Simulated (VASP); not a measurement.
# TlCl (Fm-3m) in VASP: notebook

One crystal, TlCl, is run at these levels: PBEsol, HSE06, PBE-based screened hybrid; tasks: single point.

All numbers are computed with VASP 6.6.1; they aren't measurements. Logs are shortened: lines on timing, memory, paths and dates and some standing lists are left out, and cuts for length are marked.

## 1. The crystal as given

The structure is cubic, space group Fm-3m (No. 225). Conventional cell: a = 6.433 Å, b = 6.433 Å, c = 6.433 Å, α = 90.00°, β = 90.00°, γ = 90.00°. Around Tl (site symmetry m-3m) lie 6 Cl at 3.22 Å. Cl (site symmetry m-3m) is surrounded by 6 Tl at 3.22 Å.

The cell was built by a generator and needn't be a form met in nature.

## 2. Single point, PBEsol

Contents of INCAR:

```
SYSTEM = TlCl
ALGO = Normal
EDIFF = 1E-7
ENCUT = 520
GGA = PS
ISIF = 2
ISMEAR = 0
LASPH = .True.
LCHARG = .True.
LELF = .True.
LREAL = .False.
LVHAR = .True.
LWAVE = .False.
NBANDS = 17
NELM = 100
PREC = Accurate
SIGMA = 0.01
```

Contents of KPOINTS:

```
k-points
0
Gamma
  6 6 6
  0 0 0
```

Contents of POSCAR:

```
TlCl
1.0
    0.0000000000      3.2163560196      3.2163560196
    3.2163560196      0.0000000000      3.2163560196
    3.2163560196      3.2163560196      0.0000000000
Tl Cl
1 1
Direct
    0.0000000000      0.0000000000      0.0000000000
    0.5000000000      0.5000000000      0.5000000000
```

Potentials or basis: VASP PAW PBE potentials, release 64 (Tl_d, Cl).

Started as:

```sh
$ cat potpaw_PBE.64/Tl_d/POTCAR potpaw_PBE.64/Cl/POTCAR > POTCAR
$ mpirun -np 1 vasp_std > vasp.out
```

OUTCAR:

```text
SYSTEM = TlCl
   EDIFF = 1E-7
   ENCUT = 520
   GGA = PS
   ISIF = 2
   ISMEAR = 0
   LASPH = .True.
   LREAL = .False.
   NELM = 100
   PREC = Accurate

 ion  position               nearest neighbor table
   1  0.000  0.000  0.000-   2 3.22   2 3.22   2 3.22   2 3.22   2 3.22   2 3.22
   2  0.500  0.500  0.500-   1 3.22   1 3.22   1 3.22   1 3.22   1 3.22   1 3.22

  LATTYP: Found a face centered cubic cell.
 ALAT       =     6.4327120392

  Lattice vectors:

 A1 = (   0.0000000000,   3.2163560196,   3.2163560196)
 A2 = (   3.2163560196,   0.0000000000,   3.2163560196)
 A3 = (   3.2163560196,   3.2163560196,   0.0000000000)

Analysis of symmetry for initial positions (statically):
=====================================================================
 Subroutine PRICEL returns:
 Original cell was already a primitive cell.

 Routine SETGRP: Setting up the symmetry group for a
 face centered cubic supercell.

 Subroutine GETGRP returns: Found 48 space group operations
 (whereof 48 operations were pure point group operations)
 out of a pool of 48 trial point group operations.

The static configuration has the point symmetry O_h .

Analysis of symmetry for dynamics (positions and initial velocities):
=====================================================================
 Subroutine PRICEL returns:
 Original cell was already a primitive cell.

 Routine SETGRP: Setting up the symmetry group for a
 face centered cubic supercell.

 Subroutine GETGRP returns: Found 48 space group operations
 (whereof 48 operations were pure point group operations)
 out of a pool of 48 trial point group operations.

The dynamic configuration has the point symmetry O_h .

 Subroutine INISYM returns: Found 48 space group operations
 (whereof 48 operations are pure point group operations),
 and found     1 'primitive' translations

----------------------------------------------------------------------------------------

                                     Primitive cell

  volume of cell :      66.5461

  direct lattice vectors                    reciprocal lattice vectors
     0.000000000  3.216356020  3.216356020    -0.155455427  0.155455427  0.155455427
     3.216356020  0.000000000  3.216356020     0.155455427 -0.155455427  0.155455427
     3.216356020  3.216356020  0.000000000     0.155455427  0.155455427 -0.155455427

  length of vectors
     4.548614304  4.548614304  4.548614304     0.269256699  0.269256699  0.269256699

  position of ions in fractional coordinates (direct lattice)
     0.000000000  0.000000000  0.000000000
     0.500000000  0.500000000  0.500000000

  ion indices of the primitive-cell ions
   primitive index   ion index
                 1           1
                 2           2

----------------------------------------------------------------------------------------

 KPOINTS: k-points

Automatic generation of k-mesh.
 Grid dimensions read from file:
 generate k-points for:    6    6    6

 Generating k-lattice:

  Cartesian coordinates                     Fractional coordinates (reciprocal lattice)
    -0.025909238  0.025909238  0.025909238     0.166666667  0.000000000  0.000000000
     0.025909238 -0.025909238  0.025909238     0.000000000  0.166666667  0.000000000
     0.025909238  0.025909238 -0.025909238     0.000000000  0.000000000  0.166666667

  Length of vectors
     0.044876116  0.044876116  0.044876116

  Shift w.r.t. Gamma in fractional coordinates (k-lattice)
     0.000000000  0.000000000  0.000000000

 Subroutine IBZKPT returns following result:
 ===========================================

 Found     16 irreducible k-points:

 Following reciprocal coordinates:
            Coordinates               Weight
  0.000000  0.000000  0.000000      1.000000
  0.166667  0.000000  0.000000      8.000000
  0.333333  0.000000  0.000000      8.000000
  0.500000  0.000000  0.000000      4.000000
  0.166667  0.166667  0.000000      6.000000
  0.333333  0.166667  0.000000     24.000000
[... 8 lines left out ...]
 -0.333333  0.333333  0.166667     24.000000
 -0.333333  0.500000  0.166667     12.000000
   k-points           NKPTS =     16   k-points in BZ     NKDIM =     16   number of bands    NBANDS=     17
   number of dos      NEDOS =    301   number of ions     NIONS =      2
   total plane-waves  NPLWV =  46656
   dimension x,y,z NGX =    36 NGY =   36 NGZ =   36
   dimension x,y,z NGXF=    72 NGYF=   72 NGZF=   72
   ions per type =               1   1
   NGX,Y,Z   is equivalent  to a cutoff of  13.16, 13.16, 13.16 a.u.
   NGXF,Y,Z  is equivalent  to a cutoff of  26.32, 26.32, 26.32 a.u.
 SYSTEM =  TlCl
   PREC   = accura    normal or accurate (medium, high low for compatibility)
   ISTART =      0    job   : 0-new  1-cont  2-samecut
   ICHARG =      2    charge: 1-file 2-atom 10-const
   ISPIN  =      1    spin polarized calculation?
   LNONCOLLINEAR =      F non collinear calculations
   LSORBIT =      F    spin-orbit coupling
   LASPH  =      T    aspherical Exc in radial PAW
   ENCUT  =  520.0 eV  38.22 Ry    6.18 a.u.   8.46  8.46  8.46*2*pi/ulx,y,z
   NELM   =    100;   NELMIN=  2; NELMDL= -5     # of ELM steps
   EDIFF  = 0.1E-06   stopping-criterion for ELM
   LREAL  =      F    real-space projection
   EDIFFG = 0.1E-05   stopping-criterion for IOM
   NSW    =      0    number of steps for IOM
   IBRION =     -1    ionic relax: 0-MD 1-quasi-New 2-CG
   NFREE  =      0    steps in history (QN), initial steepest desc. (CG)
   ISIF   =      2    stress and relaxation
   ISYM   =      2    0-nonsym 1-usesym 2-fastsym
   POTIM  = 0.5000    time-step for ionic-motion
   TEBEG  =    0.0;   TEEND  =   0.0 temperature during run
   PSTRESS=    0.0 pullay stress
   NELECT =      20.0000    total number of electrons
   NUPDOWN=      -1.0000    fix difference up-down
   EMIN   =  10.00;   EMAX   =-10.00  energy-range for DOS
   EFERMI =   0.00;   METHOD = LEGACY
   ISMEAR =     0;   SIGMA  =   0.01  broadening in eV -4-tet -1-fermi 0-gaus
   EFERMI_NEDOS =   21; number of points for ismear=-14 and -15
   IALGO  =     38    algorithm
   IMIX   =      4    mixing-type and parameters
     AMIX     =   0.40;   BMIX     =  1.00
     AMIX_MAG =   1.60;   BMIX_MAG =  1.00
  volume/ion in A,a.u.               =      33.27       224.54
  Fermi-wavevector in a.u.,A,eV,Ry     =   1.096589  2.072254 16.361119  1.202508
  Thomas-Fermi vector in A             =   2.232934
   LORBIT       =      0    0 simple, 1 ext, 2 COOP (PROOUT), +10 PAW based schemes
   GGA     = PS    functional components
   LHFCALC =     F    Hartree Fock is set to
   AEXX    =    0.0000 exact exchange contribution
   IVDW    =     0    specifies the selected vdW correction
   LEPSILON=     F    determine dielectric tensor
   LRPA    =     F    only Hartree local field effects (RPA)
 non-spin polarized calculation
 Gauss-broadening in eV      SIGMA  =   0.01
  energy-cutoff  :      520.00
  volume of cell :       66.55
 maximum number of plane-waves:      1820
 NGX is ok and might be reduce to    36
   NGX = 17   NGY = 17   NGZ = 17

 number of electron      20.0000001 magnetization

 Free energy of the ion-electron system (eV)
  ---------------------------------------------------
  ext. energy  EPLUGINS =         0.00000000
  ---------------------------------------------------
  free energy    TOTEN  =        -6.46240875 eV

  energy without entropy =       -6.46240875  energy(sigma->0) =       -6.46240875

 E-fermi :   1.5693     XC(G=0):  -8.4150

 val. band max:        1.5160381910   @ k =   0.5000   0.0000   0.0000
 cond. band min:       3.7907432255   @ k =   0.5000   0.0000   0.0000
 fundamental gap:      2.2747050345
 Fermi energy:         1.5693084742

 k-point     1 :       0.0000    0.0000    0.0000
  band No.  band energies     occupation
      1     -12.3032      2.00000
      2      -8.2273      2.00000
      3      -8.2273      2.00000
      4      -8.2273      2.00000
      5      -8.2074      2.00000
      6      -8.2074      2.00000
[... 9 lines left out ...]
     16      10.3483      0.00000
     17      11.1315      0.00000

 k-point     2 :       0.1667    0.0000    0.0000
  band No.  band energies     occupation
      1     -12.2613      2.00000
      2      -8.2273      2.00000
      3      -8.2255      2.00000
      4      -8.2255      2.00000
      5      -8.2092      2.00000
      6      -8.2092      2.00000
[... 9 lines left out ...]
     16      10.8569      0.00000
     17      12.7561      0.00000

 k-point     3 :       0.3333    0.0000    0.0000
  band No.  band energies     occupation
      1     -12.1749      2.00000
      2      -8.2436      2.00000
      3      -8.2436      2.00000
      4      -8.2290      2.00000
      5      -8.1911      2.00000
      6      -8.1911      2.00000
[... 9 lines left out ...]
     16      12.0091      0.00000
     17      13.9497      0.00000

 k-point     4 :       0.5000    0.0000    0.0000
  band No.  band energies     occupation
      1     -12.1303      2.00000
      2      -8.2539      2.00000
      3      -8.2539      2.00000
      4      -8.2307      2.00000
      5      -8.1806      2.00000
      6      -8.1806      2.00000
[... 9 lines left out ...]
     16      13.2864      0.00000
     17      13.2864      0.00000

 k-point     5 :       0.1667    0.1667    0.0000
  band No.  band energies     occupation
      1     -12.2521      2.00000
      2      -8.2337      2.00000
      3      -8.2211      2.00000
      4      -8.2138      2.00000
      5      -8.2138      2.00000
      6      -8.2013      2.00000
[... 9 lines left out ...]
     16      11.8315      0.00000
     17      11.9858      0.00000

 k-point     6 :       0.3333    0.1667    0.0000
  band No.  band energies     occupation
      1     -12.1908      2.00000
      2      -8.2347      2.00000
      3      -8.2211      2.00000
      4      -8.2184      2.00000
      5      -8.1959      2.00000
      6      -8.1864      2.00000
[... 9 lines left out ...]
     16      12.7778      0.00000
     17      13.8105      0.00000

 k-point     7 :       0.5000    0.1667    0.0000
  band No.  band energies     occupation
      1     -12.1375      2.00000
      2      -8.2358      2.00000
      3      -8.2323      2.00000
      4      -8.2181      2.00000
      5      -8.1784      2.00000
      6      -8.1779      2.00000
[... 9 lines left out ...]
     16      13.4732      0.00000
     17      13.4920      0.00000

 k-point     8 :      -0.3333    0.1667    0.0000
  band No.  band energies     occupation
      1     -12.1469      2.00000
      2      -8.2424      2.00000
      3      -8.2307      2.00000
      4      -8.2200      2.00000
      5      -8.1915      2.00000
      6      -8.1723      2.00000
[... 9 lines left out ...]
     16      12.5325      0.00000
     17      13.5624      0.00000

 k-point     9 :      -0.1667    0.1667    0.0000
  band No.  band energies     occupation
      1     -12.2093      2.00000
      2      -8.2328      2.00000
      3      -8.2272      2.00000
      4      -8.2260      2.00000
      5      -8.2115      2.00000
      6      -8.1866      2.00000
[... 9 lines left out ...]
     16      11.8516      0.00000
     17      12.8610      0.00000

 k-point    10 :       0.3333    0.3333    0.0000
  band No.  band energies     occupation
      1     -12.1789      2.00000
      2      -8.2466      2.00000
      3      -8.1891      2.00000
      4      -8.1846      2.00000
      5      -8.1846      2.00000
      6      -8.1656      2.00000
[... 9 lines left out ...]
     16      13.4987      0.00000
     17      14.2818      0.00000

 k-point    11 :       0.5000    0.3333    0.0000
  band No.  band energies     occupation
      1     -12.1515      2.00000
      2      -8.2426      2.00000
      3      -8.1995      2.00000
      4      -8.1819      2.00000
      5      -8.1735      2.00000
      6      -8.1278      2.00000
[... 9 lines left out ...]
     16      14.0669      0.00000
     17      14.1740      0.00000

 k-point    12 :      -0.3333    0.3333    0.0000
  band No.  band energies     occupation
      1     -12.1354      2.00000
      2      -8.2285      2.00000
      3      -8.2210      2.00000
      4      -8.1975      2.00000
      5      -8.1823      2.00000
      6      -8.1405      2.00000
[... 9 lines left out ...]
     16      13.0460      0.00000
     17      14.3073      0.00000

 k-point    13 :       0.5000    0.5000    0.0000
  band No.  band energies     occupation
      1     -12.1583      2.00000
      2      -8.2531      2.00000
      3      -8.1830      2.00000
      4      -8.1689      2.00000
      5      -8.1689      2.00000
      6      -8.0910      2.00000
[... 9 lines left out ...]
     16      14.1977      0.00000
     17      14.9915      0.00000

 k-point    14 :       0.5000    0.3333    0.1667
  band No.  band energies     occupation
      1     -12.1538      2.00000
      2      -8.2300      2.00000
      3      -8.2212      2.00000
      4      -8.2039      2.00000
      5      -8.1851      2.00000
      6      -8.1593      2.00000
[... 9 lines left out ...]
     16      13.3819      0.00000
     17      13.6092      0.00000

 k-point    15 :      -0.3333    0.3333    0.1667
  band No.  band energies     occupation
      1     -12.1353      2.00000
      2      -8.2280      2.00000
      3      -8.2136      2.00000
      4      -8.2111      2.00000
      5      -8.1759      2.00000
      6      -8.1414      2.00000
[... 9 lines left out ...]
     16      14.1032      0.00000
     17      14.1371      0.00000

 k-point    16 :      -0.3333    0.5000    0.1667
  band No.  band energies     occupation
      1     -12.1424      2.00000
      2      -8.2338      2.00000
      3      -8.2064      2.00000
      4      -8.1917      2.00000
      5      -8.1689      2.00000
      6      -8.1095      2.00000
[... 9 lines left out ...]
     16      13.6625      0.00000
     17      14.9909      0.00000

------------------------ aborting loop because EDIFF is reached ----------------------------------------

  FORCE on cell =-STRESS in cart. coord.  units (eV):
  Direction    XX          YY          ZZ          XY          YZ          ZX
  --------------------------------------------------------------------------------------
  -------------------------------------------------------------------------------------
  Total       -0.4229305     -0.4229305     -0.4229305     -0.0000000     -0.0000000      0.0000000
  in kB      -10.1825655    -10.1825655    -10.1825655     -0.0000000     -0.0000000      0.0000000
  external PRESSURE =     -10.1825655 kB  Pullay stress =       0.0000000 kB

 VOLUME and BASIS-vectors are now :
 -----------------------------------------------------------------------------
  energy-cutoff  :      520.00
  volume of cell :       66.55
      direct lattice vectors                 reciprocal lattice vectors
     0.000000000  3.216356020  3.216356020    -0.155455427  0.155455427  0.155455427
     3.216356020  0.000000000  3.216356020     0.155455427 -0.155455427  0.155455427
     3.216356020  3.216356020  0.000000000     0.155455427  0.155455427 -0.155455427

 POSITION                                       TOTAL-FORCE (eV/Angst)
 -----------------------------------------------------------------------------------
      0.00000      0.00000      0.00000         0.000000     -0.000000     -0.000000
      3.21636      3.21636      3.21636        -0.000000      0.000000      0.000000
 -----------------------------------------------------------------------------------
    total drift:                                0.000000      0.000000      0.000000

  FREE ENERGIE OF THE ION-ELECTRON SYSTEM (eV)
  ---------------------------------------------------
  free  energy   TOTEN  =        -6.4624087461 eV

  energy  without entropy=       -6.4624087461  energy(sigma->0) =       -6.46240875
```

Wall time 37 s (1 thread of AMD EPYC 7R43 (Zen 3), shared host); peak memory 0.16 GiB.

What came out:

```yaml
Free_energy: -6.4624 eV
Pressure: -1.0 GPa
Band_gap_on_the_k_mesh: 2.27 eV, direct
```

Caveat: the PAW data sets were made with another functional, which shifts forces and pressure a little; spin-orbit coupling is left out, which as a rule narrows the gap of such compounds by several tenths of an eV. A k mesh can miss the band edges.

(Continued in part 2 of 2.)
